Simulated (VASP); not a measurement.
# AlGa3As4 (Amm2) in VASP: a series of runs

The runs below take AlGa3As4 through relaxation of cell and atoms, with PBEsol.

All numbers are computed with VASP 6.6.1; they aren't measurements. Logs are shortened: lines on timing, memory, paths and dates and some standing lists are left out, and cuts for length are marked.

## (1) The crystal as given

The structure is orthorhombic, space group Amm2 (No. 38). The conventional cell has a = 3.999 Å, b = 7.998 Å, c = 11.311 Å, α = 90.00°, β = 90.00°, γ = 90.00°. Around Al (site symmetry mm2) lie 4 As at 2.45 Å. Around Ga (site symmetry m) lie 4 As at 2.45 Å. Ga (site symmetry mm2) has 4 As at 2.45 Å as nearest neighbours. As (site symmetry m) is surrounded by 3 Ga at 2.45 Å and 1 Al at 2.45 Å. As (site symmetry mm2) has 4 Ga at 2.45 Å as nearest neighbours. As (site symmetry mm2) is surrounded by 2 Al at 2.45 Å and 2 Ga at 2.45 Å.

The cell was built by a generator and needn't be a form met in nature.

## (2) Relaxation of cell and atoms, PBEsol

INCAR

```
PREC     = Accurate       # precision mode
ENCUT    = 600            # plane-wave cutoff, eV
EDIFF    = 1E-6           # SCF threshold, eV
ISMEAR   = 0              # smearing method
SIGMA    = 0.03           # smearing width, eV
LREAL    = False          # projectors in reciprocal space
LASPH    = True           # aspherical terms in the spheres
NELM     = 80             # most SCF steps
ALGO     = Normal         # electronic algorithm
ISIF     = 3              # what is computed and relaxed
LWAVE    = False          # write WAVECAR
LCHARG   = False          # write CHGCAR
GGA      = PS             # functional
IBRION   = 2              # ionic algorithm
NSW      = 90             # ionic steps
EDIFFG   = -0.01          # ionic threshold
KPAR     = 4
```

KPOINTS

```
regular mesh
0
Gamma
  6 6 6
```

POSCAR

```
AlGa3As4
1.0
   -5.6554750000      5.6554750000      0.0000000000
   -5.6554750000      0.0000000000      5.6554750000
    0.0000000000      5.6554750000      5.6554750000
Al Ga As
2 6 8
Direct
    0.0000000000      0.0000000000      0.0000000000
    0.5000000000      0.0000000000      0.0000000000
    0.0000000000      0.5000000000      0.0000000000
    0.0000000000      0.0000000000      0.5000000000
    0.5000000000      0.5000000000      0.0000000000
    0.5000000000      0.0000000000      0.5000000000
    0.0000000000      0.5000000000      0.5000000000
    0.5000000000      0.5000000000      0.5000000000
    0.8750000000      0.8750000000      0.3750000000
    0.3750000000      0.8750000000      0.3750000000
    0.8750000000      0.3750000000      0.3750000000
    0.8750000000      0.8750000000      0.8750000000
    0.3750000000      0.3750000000      0.3750000000
    0.3750000000      0.8750000000      0.8750000000
    0.8750000000      0.3750000000      0.8750000000
    0.3750000000      0.3750000000      0.8750000000
```

Potentials or basis: VASP PAW PBE potentials, release 64 (Al, Ga_d, As).

Launch:

```sh
cat potpaw_PBE.64/Al/POTCAR potpaw_PBE.64/Ga_d/POTCAR potpaw_PBE.64/As/POTCAR > POTCAR
mpirun -np 4 vasp_std > vasp.out
```

OUTCAR:

```text
PREC = Accurate
   ENCUT = 600
   EDIFF = 1E-6
   ISMEAR = 0
   LREAL = False
   LASPH = True
   NELM = 80
   ISIF = 3
   GGA = PS
   IBRION = 2
   NSW = 90
   EDIFFG = -0.01

 ion  position               nearest neighbor table
   1  0.000  0.000  0.000-  12 2.45   9 2.45  14 2.45  15 2.45
   2  0.500  0.000  0.000-  14 2.45  12 2.45  10 2.45  16 2.45
   3  0.000  0.500  0.000-  15 2.45  12 2.45  11 2.45  16 2.45
   4  0.000  0.000  0.500-   9 2.45  10 2.45  11 2.45  12 2.45
   5  0.500  0.500  0.000-  16 2.45  14 2.45  15 2.45  13 2.45
   6  0.500  0.000  0.500-  10 2.45   9 2.45  13 2.45  14 2.45
[... 8 lines left out ...]
  15  0.875  0.375  0.875-   3 2.45   1 2.45   5 2.45   7 2.45
  16  0.375  0.375  0.875-   5 2.45   3 2.45   2 2.45   8 2.45

  LATTYP: Found a face centered cubic cell.
 ALAT       =    11.3109500000

  Lattice vectors:

 A1 = (  -5.6554750000,   5.6554750000,   0.0000000000)
 A2 = (  -5.6554750000,   0.0000000000,   5.6554750000)
 A3 = (   0.0000000000,   5.6554750000,   5.6554750000)

Analysis of symmetry for initial positions (statically):
=====================================================================
 Subroutine PRICEL returns following result:

  LATTYP: Found a base centered orthorhombic cell.
 ALAT       =     7.9980494467
 B/A-ratio  =     1.4142135624
 C/A-ratio  =     0.5000000000

  Lattice vectors:

 A1 = (  -2.8277375000,  -2.8277375000,  -5.6554750000)
 A2 = (  -2.8277375000,  -2.8277375000,   5.6554750000)
 A3 = (  -2.8277375000,   2.8277375000,   0.0000000000)

   2 primitive cells build up your supercell.

 Routine SETGRP: Setting up the symmetry group for a
 face centered cubic supercell.

 Subroutine GETGRP returns: Found  4 space group operations
 (whereof  4 operations were pure point group operations)
 out of a pool of 48 trial point group operations.

The static configuration has the point symmetry C_2v.

Analysis of symmetry for dynamics (positions and initial velocities):
=====================================================================
 Subroutine PRICEL returns following result:

  LATTYP: Found a base centered orthorhombic cell.
 ALAT       =     7.9980494467
 B/A-ratio  =     1.4142135624
 C/A-ratio  =     0.5000000000

  Lattice vectors:

 A1 = (  -2.8277375000,  -2.8277375000,  -5.6554750000)
 A2 = (  -2.8277375000,  -2.8277375000,   5.6554750000)
 A3 = (  -2.8277375000,   2.8277375000,   0.0000000000)

   2 primitive cells build up your supercell.

 Routine SETGRP: Setting up the symmetry group for a
 face centered cubic supercell.

 Subroutine GETGRP returns: Found  4 space group operations
 (whereof  4 operations were pure point group operations)
 out of a pool of 48 trial point group operations.

The dynamic configuration has the point symmetry C_2v.

 Subroutine INISYM returns: Found  4 space group operations
 (whereof  4 operations are pure point group operations),
 and found     2 'primitive' translations

----------------------------------------------------------------------------------------

                                     Primitive cell

  volume of cell :     180.8870

  direct lattice vectors                    reciprocal lattice vectors
    -2.827737500 -2.827737500 -5.655475000    -0.088409904 -0.088409904 -0.088409904
    -2.827737500 -2.827737500  5.655475000    -0.088409904 -0.088409904  0.088409904
    -2.827737500  2.827737500  0.000000000    -0.176819807  0.176819807  0.000000000

  length of vectors
     6.926514002  6.926514002  3.999024723     0.153130445  0.153130445  0.250060970

  position of ions in fractional coordinates (direct lattice)
     0.000000000  0.000000000  0.000000000
     0.000000000  0.500000000  0.500000000
     0.500000000  0.000000000  0.500000000
     0.500000000  0.500000000  1.000000000
     0.625000000  0.875000000  1.000000000
     0.625000000  0.375000000  0.500000000
     0.125000000  0.875000000  0.500000000
     0.125000000  0.375000000  1.000000000

  ion indices of the primitive-cell ions
   primitive index   ion index
                 1           1
                 2           3
                 3           4
                 4           7
                 5           9
                 6          11
                 7          12
                 8          15

----------------------------------------------------------------------------------------

 KPOINTS: regular mesh

Automatic generation of k-mesh.
 Grid dimensions read from file:
 generate k-points for:    6    6    6

 Generating k-lattice:

  Cartesian coordinates                     Fractional coordinates (reciprocal lattice)
    -0.014734984  0.014734984 -0.014734984     0.166666667  0.000000000  0.000000000
    -0.014734984 -0.014734984  0.014734984     0.000000000  0.166666667  0.000000000
     0.014734984  0.014734984  0.014734984     0.000000000  0.000000000  0.166666667

  Length of vectors
     0.025521741  0.025521741  0.025521741

  Shift w.r.t. Gamma in fractional coordinates (k-lattice)
     0.000000000  0.000000000  0.000000000

 Subroutine IBZKPT returns following result:
 ===========================================

 Found     46 irreducible k-points:

 Following reciprocal coordinates:
            Coordinates               Weight
  0.000000  0.000000  0.000000      1.000000
  0.166667  0.000000  0.000000      4.000000
  0.000000  0.166667  0.000000      4.000000
  0.333333  0.000000  0.000000      4.000000
  0.000000  0.333333  0.000000      4.000000
  0.500000  0.000000  0.000000      2.000000
[... 16 lines left out ...]
  0.000000 -0.166667  0.166667      2.000000
 -0.333333 -0.166667 -0.166667      2.000000
 [... further k-points ...]
   k-points           NKPTS =     46   k-points in BZ     NKDIM =     46   number of bands    NBANDS=     74
   number of dos      NEDOS =    301   number of ions     NIONS =     16
   total plane-waves  NPLWV = 262144
   dimension x,y,z NGX =    64 NGY =   64 NGZ =   64
   dimension x,y,z NGXF=   128 NGYF=  128 NGZF=  128
   ions per type =               2   6   8
   NGX,Y,Z   is equivalent  to a cutoff of  13.30, 13.30, 13.30 a.u.
   NGXF,Y,Z  is equivalent  to a cutoff of  26.61, 26.61, 26.61 a.u.
 SYSTEM =  unknown system
   PREC   = accura    normal or accurate (medium, high low for compatibility)
   ISTART =      0    job   : 0-new  1-cont  2-samecut
   ICHARG =      2    charge: 1-file 2-atom 10-const
   ISPIN  =      1    spin polarized calculation?
   LNONCOLLINEAR =      F non collinear calculations
   LSORBIT =      F    spin-orbit coupling
   LASPH  =      T    aspherical Exc in radial PAW
   ENCUT  =  600.0 eV  44.10 Ry    6.64 a.u.  15.97 15.97 15.97*2*pi/ulx,y,z
   NELM   =     80;   NELMIN=  2; NELMDL= -5     # of ELM steps
   EDIFF  = 0.1E-05   stopping-criterion for ELM
   LREAL  =      F    real-space projection
   EDIFFG = -.1E-01   stopping-criterion for IOM
   NSW    =     90    number of steps for IOM
   IBRION =      2    ionic relax: 0-MD 1-quasi-New 2-CG
   NFREE  =      1    steps in history (QN), initial steepest desc. (CG)
   ISIF   =      3    stress and relaxation
   ISYM   =      2    0-nonsym 1-usesym 2-fastsym
   POTIM  = 0.5000    time-step for ionic-motion
   TEBEG  =    0.0;   TEEND  =   0.0 temperature during run
   PSTRESS=    0.0 pullay stress
   NELECT =     124.0000    total number of electrons
   NUPDOWN=      -1.0000    fix difference up-down
   EMIN   =  10.00;   EMAX   =-10.00  energy-range for DOS
   EFERMI =   0.00;   METHOD = LEGACY
   ISMEAR =     0;   SIGMA  =   0.03  broadening in eV -4-tet -1-fermi 0-gaus
   EFERMI_NEDOS =   21; number of points for ismear=-14 and -15
   IALGO  =     38    algorithm
   IMIX   =      4    mixing-type and parameters
     AMIX     =   0.40;   BMIX     =  1.00
     AMIX_MAG =   1.60;   BMIX_MAG =  1.00
  volume/ion in A,a.u.               =      22.61       152.59
  Fermi-wavevector in a.u.,A,eV,Ry     =   1.145697  2.165053 17.859290  1.312621
  Thomas-Fermi vector in A             =   2.282384
   LORBIT       =      0    0 simple, 1 ext, 2 COOP (PROOUT), +10 PAW based schemes
   GGA     = PS    functional components
   LHFCALC =     F    Hartree Fock is set to
   AEXX    =    0.0000 exact exchange contribution
   IVDW    =     0    specifies the selected vdW correction
   LEPSILON=     F    determine dielectric tensor
   LRPA    =     F    only Hartree local field effects (RPA)
 conjugate gradient relaxation of ions
 non-spin polarized calculation
 Gauss-broadening in eV      SIGMA  =   0.03
  energy-cutoff  :      600.00
  volume of cell :      361.77
 maximum number of plane-waves:     12150
   NGX = 31   NGY = 31   NGZ = 31

--------------------------------------- Ionic step        1  -------------------------------------------

 number of electron     124.0000064 magnetization

 Free energy of the ion-electron system (eV)
  ---------------------------------------------------
  ext. energy  EPLUGINS =         0.00000000
  ---------------------------------------------------
  free energy    TOTEN  =       -74.63778607 eV

  energy without entropy =      -74.63778607  energy(sigma->0) =      -74.63778607

------------------------ aborting loop because EDIFF is reached ----------------------------------------

  FORCE on cell =-STRESS in cart. coord.  units (eV):
  Direction    XX          YY          ZZ          XY          YZ          ZX
  --------------------------------------------------------------------------------------
  -------------------------------------------------------------------------------------
  Total        1.1316955      1.1316955      1.1074098      0.0264272      0.0000000      0.0000000
  in kB        5.0119059      5.0119059      4.9043526      0.1170372      0.0000000      0.0000000
  external PRESSURE =       4.9760548 kB  Pullay stress =       0.0000000 kB
[... 185 lines left out ...]
  energy  without entropy=      -74.6418461831  energy(sigma->0) =      -74.64184618

--------------------------------------- Ionic step        5  -------------------------------------------

 number of electron     124.0000062 magnetization

 Free energy of the ion-electron system (eV)
  ---------------------------------------------------
  ext. energy  EPLUGINS =         0.00000000
  ---------------------------------------------------
  free energy    TOTEN  =       -74.64192527 eV

  energy without entropy =      -74.64192527  energy(sigma->0) =      -74.64192527

 E-fermi :   3.8622     XC(G=0):  -9.5993

 val. band max:        3.7421844931   @ k =   0.0000   0.0000   0.0000
 cond. band min:       4.3768830329   @ k =   0.0000   0.0000   0.0000
 fundamental gap:      0.6346985398
 Fermi energy:         3.8622220252

 k-point     1 :       0.0000    0.0000    0.0000
  band No.  band energies     occupation
      1     -11.0202      2.00000
      2     -11.0176      2.00000
      3     -10.9998      2.00000
      4     -10.9848      2.00000
      5     -10.9761      2.00000
      6     -10.9701      2.00000
[... 1837 lines left out ...]
     73       7.0228      0.00000
     74       7.6243      0.00000

 [... further k-points ...]

------------------------ aborting loop because EDIFF is reached ----------------------------------------

  FORCE on cell =-STRESS in cart. coord.  units (eV):
  Direction    XX          YY          ZZ          XY          YZ          ZX
  --------------------------------------------------------------------------------------
  -------------------------------------------------------------------------------------
  Total        0.0353210      0.0353210      0.0182230     -0.0123902      0.0000000     -0.0000000
  in kB        0.1553573      0.1553573      0.0801528     -0.0544977      0.0000000     -0.0000000
  external PRESSURE =       0.1302892 kB  Pullay stress =       0.0000000 kB
[... 31 lines left out ...]
  FREE ENERGIE OF THE ION-ELECTRON SYSTEM (eV)
  ---------------------------------------------------
  free  energy   TOTEN  =       -74.6419252659 eV

  energy  without entropy=      -74.6419252659  energy(sigma->0) =      -74.64192527

 reached required accuracy - stopping structural energy minimisation
```

Run time: 18 min. Hardware: 4 MPI ranks of AMD EPYC 9R45 (Zen 5), shared host; peak memory 1.4 GiB.

What came out:

```yaml
Free_energy: -74.6419 eV
Relaxed_volume: 22.77 Å³/atom
Relaxed_cell: a = 8.016 Å, b = 8.016 Å, c = 8.016 Å, α = 60.00°, β = 60.00°, γ = 60.00°
Space_group_after_relaxing_to_0.05_Å: Amm2 (No. 38)
Energy_gained_by_relaxing: 0.3 meV/atom
Ionic_steps: 5
Pressure_after_relaxing: 0.0 GPa
Largest_force_after_relaxing: 0.008 eV/Å
Band_gap_on_the_k_mesh: 0.63 eV
```

Forces on the atoms (eV/Å):
```
Al   0.000  0.000 -0.008
Al   0.000  0.000 -0.008
Ga  -0.004 -0.004  0.000
Ga   0.004  0.004  0.000
Ga  -0.004 -0.004  0.000
Ga   0.004  0.004  0.000
Ga   0.000  0.000  0.004
Ga   0.000  0.000  0.004
As  -0.001 -0.001  0.001
As  -0.001 -0.001  0.001
As   0.000  0.000  0.000
As   0.000  0.000  0.001
As   0.000  0.000  0.000
As   0.000  0.000  0.001
As   0.001  0.001  0.001
As   0.001  0.001  0.001
```

The path:
| step | energy change (eV) | largest force (eV/Å) | pressure (GPa) | volume (Å³) |
| --- | --- | --- | --- | --- |
| 1 | 0.0000 | 0.0389 | 0.50 | 361.77 |
| 2 | -0.0033 | 0.0117 | -0.21 | 365.46 |
| 3 | -0.0041 | 0.0191 | -0.02 | 364.33 |
| 4 | -0.0041 | 0.0194 | 0.01 | 364.28 |
| 5 | -0.0041 | 0.0085 | 0.01 | 364.26 |

Final structure:
```xyz
16
Lattice="-5.6685 5.6685 0.0000 -5.6686 -0.0001 5.6680 0.0001 5.6686 5.6680" Properties=species:S:1:pos:R:3 pbc="T T T"
Al   -5.6685    5.6685   11.3339
Al   -8.5027    8.5027   11.3339
Ga   -2.8355    5.6673    8.5020
Ga   -5.6673    2.8355    8.5020
Ga   -5.6697    8.5015    8.5020
Ga   -8.5015    5.6697    8.5020
Ga   -8.5027    8.5027    5.6694
Ga   -5.6685    5.6685    5.6694
As   -9.9196    7.0859    7.0853
As   -7.0853    4.2516    7.0853
As   -7.0856    7.0856    4.2511
As   -9.9199    9.9199    9.9192
As   -4.2514    4.2514    4.2511
As   -7.0856    7.0856    9.9192
As   -7.0859    9.9196    7.0853
As   -4.2516    7.0853    7.0853
```

Caveat: the PAW data sets were made with another functional, which shifts forces and pressure a little.

## (3) Relaxation of cell and atoms, PBEsol

This run uses another cell than the first one, of 22.77 Å³/atom, 1.007 times its volume.

INCAR: that of step 2 with these lines changed.

```diff
@@ -2,3 +2,3 @@
 ENCUT    = 600            # plane-wave cutoff, eV
-EDIFF    = 1E-6           # SCF threshold, eV
+EDIFF    = 1E-7           # SCF threshold, eV
 ISMEAR   = 0              # smearing method
@@ -15,3 +15,3 @@
 NSW      = 90             # ionic steps
-EDIFFG   = -0.01          # ionic threshold
+EDIFFG   = -0.005         # ionic threshold
 KPAR     = 4
```

KPOINTS is that of step 2.

POSCAR

```
AlGa3As4                                
1.0
   -5.6684925942      5.6684925942      0.0000000000
   -5.6685873820     -0.0000947879      5.6680248064
    0.0000947879      5.6685873820      5.6680248064
  Al              Ga              As            
     2     6     8
Direct
     0.0001877071361747    0.9998122928638253    0.9998122928638253
     0.5001877071361747    0.9998122928638253    0.9998122928638253
     0.0000006142422172    0.5002210715945216    0.9997776999210440
     0.0000006142422172    0.9997776999210440    0.5002210715945216
     0.5000006142422173    0.5002210715945216    0.9997776999210440
     0.5000006142422173    0.9997776999210440    0.5002210715945216
     0.9998763881035486    0.5001236118964514    0.5001236118964514
     0.4998763881035487    0.5001236118964514    0.5001236118964514
     0.8749763505963231    0.8749659117498940    0.3750813870574599
     0.3749763505963231    0.8749659117498940    0.3750813870574599
     0.8749916093583443    0.3750083906416557    0.3750083906416557
     0.8749903657248520    0.8750096342751480    0.8750096342751480
     0.3749916093583443    0.3750083906416557    0.3750083906416557
     0.3749903657248519    0.8750096342751480    0.8750096342751480
     0.8749763505963231    0.3750813870574599    0.8749659117498940
     0.3749763505963231    0.3750813870574599    0.8749659117498940
```

Potentials or basis: VASP PAW PBE potentials, release 64 (Al, Ga_d, As).

Launch:

```sh
cat potpaw_PBE.64/Al/POTCAR potpaw_PBE.64/Ga_d/POTCAR potpaw_PBE.64/As/POTCAR > POTCAR
mpirun -np 4 vasp_std > vasp.out
```

Run time: 9.2 min. Hardware: 4 MPI ranks of AMD EPYC 9R45 (Zen 5), shared host; peak memory 1.4 GiB.

It converged, with:

- Free energy: -74.6422 eV
- Energy gained by relaxing: 0.0 meV/atom
- Ionic steps: 2
- Pressure after relaxing: 0.0 GPa
- Largest force after relaxing: 0.004 eV/Å
- Band gap on the k mesh: 0.64 eV

Forces on the atoms (eV/Å):
```
Al   0.000  0.000 -0.004
Al   0.000  0.000 -0.004
Ga  -0.002 -0.002  0.000
Ga   0.002  0.002  0.000
Ga  -0.002 -0.002  0.000
Ga   0.002  0.002  0.000
Ga   0.000  0.000  0.002
Ga   0.000  0.000  0.002
As  -0.001 -0.001  0.000
As  -0.001 -0.001  0.000
As   0.000  0.000  0.000
As   0.000  0.000  0.000
As   0.000  0.000  0.000
As   0.000  0.000  0.000
As   0.001  0.001  0.000
As   0.001  0.001  0.000
```

Final structure:
```
CELL_PARAMETERS angstrom
-5.66855 5.66855 0.00000
-5.66857 -0.00002 5.66781
0.00002 5.66857 5.66781
ATOMIC_POSITIONS crystal
Al 0.00022 0.99978 0.99978
Al 0.50022 0.99978 0.99978
Ga 0.00000 0.50026 0.99973
Ga 0.00000 0.99973 0.50026
Ga 0.50000 0.50026 0.99973
Ga 0.50000 0.99973 0.50026
Ga 0.99985 0.50015 0.50015
Ga 0.49985 0.50015 0.50015
As 0.87497 0.87498 0.37508
As 0.37497 0.87498 0.37508
As 0.87499 0.37501 0.37501
As 0.87499 0.87501 0.87501
As 0.37499 0.37501 0.37501
As 0.37499 0.87501 0.87501
As 0.87497 0.37508 0.87498
As 0.37497 0.37508 0.87498
```

Levels at points of the mesh, in eV from the valence-band top:
```csv
k point,band 58,band 59,band 60,band 61,band 62,band 63,band 64,band 65,band 66,band 67
"(0.00, 0.00, 0.00)",-1.04,-1.04,-0.01,-0.01,0.00,0.64,0.94,0.97,1.24,1.31
"(0.50, 0.00, 0.00)",-1.91,-0.63,-0.63,-0.63,-0.63,1.59,1.59,2.08,2.08,2.09
"(0.00, 0.50, 0.00)",-1.89,-0.70,-0.69,-0.56,-0.56,1.47,1.71,1.96,2.19,2.19
"(0.50, 0.50, 0.00)",-1.60,-1.16,-1.16,-1.12,-1.12,2.02,2.02,2.70,2.70,2.93
"(0.00, 0.50, 0.50)",-1.55,-1.14,-1.14,-1.13,-1.13,1.93,2.11,2.75,2.76,2.85
```

Caveat: the PAW data sets were made with another functional, which shifts forces and pressure a little.
